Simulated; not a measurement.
The elements of this relaxed trial crystal are hidden behind letters.

```
lattice vectors (Å)
   4.2083    0.0000    0.0000
  -2.1042    3.6445    0.0000
   0.0000    0.0000   13.7758
fractional positions
X 0.6667 0.3333 0.1358
X 0.6667 0.3333 0.6426
X 0.6667 0.3333 0.3882
Z 0.0000 0.0000 0.9138
Q 0.0000 0.0000 0.7443
Q 0.3333 0.6667 0.9825
Q 0.3333 0.6667 0.4999
Q 0.0000 0.0000 0.2468
```

Theory: DFT PBE, scalar-relativistic, plane waves, PAW. The final run on the 8-atom cell used 420 eV, a Γ-centred 12×12×4 mesh, 0.02 eV smearing and no spin polarisation.

```
Space group                                : P3m1 (No. 156)
Conventional cell                          : a = 4.208 Å, c = 13.776 Å
Volume per atom                            : 26.41 Å³
Density                                    : 4.66 g/cm³
Formation energy                           : −0.626 eV/atom
Gap on the 12×12×4 mesh of the 8-atom cell : 0.56 eV
```

Energies are uncorrected and count from the elements' standard states at the same level.

Question: X is an s-block element of period 3, Z is an s-block element of period 2 and Q is a p-block element of period 5. Which elements are they?

Answer: X = Mg, Z = Be, Q = Te, so the formula is Mg3BeTe4. Density times volume gives a mean mass of 4.66 × 26.41/1.6605 = 74.1 u per atom, and this set has 74.0 u. Mg on its first site has 3 Te at 2.87 Å, 3 Te at 3.22 Å and 1 Mg at 3.48 Å; around Be lie 1 Te at 2.34 Å and 3 Te at 2.61 Å; Te on its first site has 1 Be at 2.34 Å and 3 Mg at 2.80 Å; 5 more sites not described. Other sets within the hints have nearly the same mass, so mass alone doesn't settle it; this one was computed.

These runs have no spin–orbit coupling, which can matter for Te. Kohn–Sham gaps at this level usually fall short of measured ones. The missing spin–orbit coupling can work the other way here. Symmetry constrained the relaxation, so the result can be a saddle point. Another cell of the same search, in Pmn2_1, lies 102 meV/atom lower, so this cell isn't the stable form at this level.

Cost: 4 of the runs behind this (PBE cell relaxation; inputs of 8 to 16 atoms) took 25 s to 5.8 min of wall time each, on one thread of Intel Xeon 6975P-C (Granite Rapids). Launch command: `dft run input.yaml --threads 1 --pin off --max-ram 2560MiB --backend cpu --events-out ev --progress --plain --runs-dir out`. The hosts were shared, and the program was a development build.
